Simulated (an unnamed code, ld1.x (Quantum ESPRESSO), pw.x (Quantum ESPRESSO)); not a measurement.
**From atom to crystal: RRKJ potential for aluminium (Al)**

| Quantity | Value |
| --- | --- |
| Element | Al |
| Generator | ld1.x (Quantum ESPRESSO) 7.5 |
| Type | norm-conserving RRKJ (Kleinman–Bylander form) |
| Functional | LDA (PW92) |
| Relativity | scalar-relativistic |
| Frozen core | [Ne] |
| Valence charge | 3 |
| Reference configuration | 3s2 3p1 |
| Partial waves | 3s (bound): rc 2.15 bohr; 3d channel at 0.05 Ry: rc 2.80 bohr; 3p (bound): rc 2.65 bohr |
| Local potential | the p channel |
| Core correction | Bessel-smoothed model core inside 1.35 bohr |
| rho0 | 0.02 |

Atomic tests: cutoffs needed: 25 Ry and 35 Ry (the cutoffs (Ry, on a coarse ladder) from which the occupation-weighted sum of valence levels, in a spherical-Bessel basis at the reference potential, stays within 10 and 1 mRy of its value at 400 Ry); ghost test: no extra level below or beside the all-electron valence levels (s, d, p, f tested) (spherical-Bessel basis up to 400 Ry, 20 bohr box); largest excitation error: -14 meV (all-electron minus pseudo) for 3s0 3p3, out of 7 test configurations.

Crystal test: sc Al in pw.x 7.5, no spin, 12³ k-points, Fermi–Dirac smearing 0.01 Ry, cutoffs 50/200 Ry. The lattice is a test structure that the element need not adopt, and mesh and smearing are coarse.

pw.x input:

```
&control
  calculation='scf', prefix='x', pseudo_dir='./', outdir='./tmp', tstress=.true., disk_io='none'
/
&system
  ibrav=0, nat=1, ntyp=1, ecutwfc=50, ecutrho=200, nbnd=8,
  occupations='smearing', smearing='fd', degauss=0.01
/
&electrons
  conv_thr=1e-09, mixing_beta=0.4, electron_maxstep=70
/
ATOMIC_SPECIES
Al 1.0 Al.UPF
CELL_PARAMETERS angstrom
  2.67903284 0.00000000 0.00000000
  0.00000000 2.67903284 0.00000000
  0.00000000 0.00000000 2.67903284
ATOMIC_POSITIONS crystal
Al 0.0000 0.0000 0.0000
K_POINTS automatic
12 12 12 0 0 0
```

```bash
pw.x < Al.scf.in > Al.scf.out
```

Task: How does the run end?

Result: It converges; the pressure is 0.05 GPa against 0.27 GPa from all-electron LAPW. The largest radius (2.80 bohr) exceeds half the bond length (2.53 bohr), so the spheres overlap, which is one possible source of error among others. The log shows:

```
     using ibrav=0 with symmetry is DISCOURAGED, use correct ibrav instead
     lattice parameter (alat)  =       5.0626  a.u.
     unit-cell volume          =     129.7570 (a.u.)^3
     number of electrons       =         3.00
     number of Kohn-Sham states=            8
     kinetic-energy cutoff     =      50.0000  Ry
     charge density cutoff     =     200.0000  Ry
     scf convergence threshold =      1.0E-09
     Exchange-correlation= PW
     number of k points=    84  Fermi-Dirac smearing, width (Ry)=  0.0100
     iteration #  1     ecut=    50.00 Ry     beta= 0.40
     total energy              =      -8.49508729 Ry
     estimated scf accuracy    <       0.00291558 Ry
     iteration #  2     ecut=    50.00 Ry     beta= 0.40
     total energy              =      -8.49476254 Ry
     estimated scf accuracy    <       0.00091271 Ry
     iteration #  3     ecut=    50.00 Ry     beta= 0.40
     total energy              =      -8.49481746 Ry
     estimated scf accuracy    <       0.00001180 Ry
     iteration #  4     ecut=    50.00 Ry     beta= 0.40
     total energy              =      -8.49481848 Ry
     estimated scf accuracy    <          8.8E-09 Ry
     iteration #  5     ecut=    50.00 Ry     beta= 0.40
     total energy              =      -8.49481851 Ry
     estimated scf accuracy    <          1.5E-09 Ry
     iteration #  6     ecut=    50.00 Ry     beta= 0.40
     the Fermi energy is     5.7829 ev
!    total energy              =      -8.49481851 Ry
     estimated scf accuracy    <          5.6E-11 Ry
     smearing contrib. (-TS)   =      -0.00224308 Ry
     The total energy is F=E-TS. E is the sum of the following terms:
     one-electron contribution =       2.55777181 Ry
     hartree contribution      =       0.03103441 Ry
     xc contribution           =      -6.03743504 Ry
     ewald contribution        =      -5.04394661 Ry
     convergence has been achieved in   6 iterations
          total   stress  (Ry/bohr**3)                   (kbar)     P=        0.47
     Message from routine punch:
     Nothing written, as per user request (disk_io='none')
```

Timing: one of the runs behind this needed 0.81 s on one thread of Arm Neoverse V2. The machine was shared with other jobs.
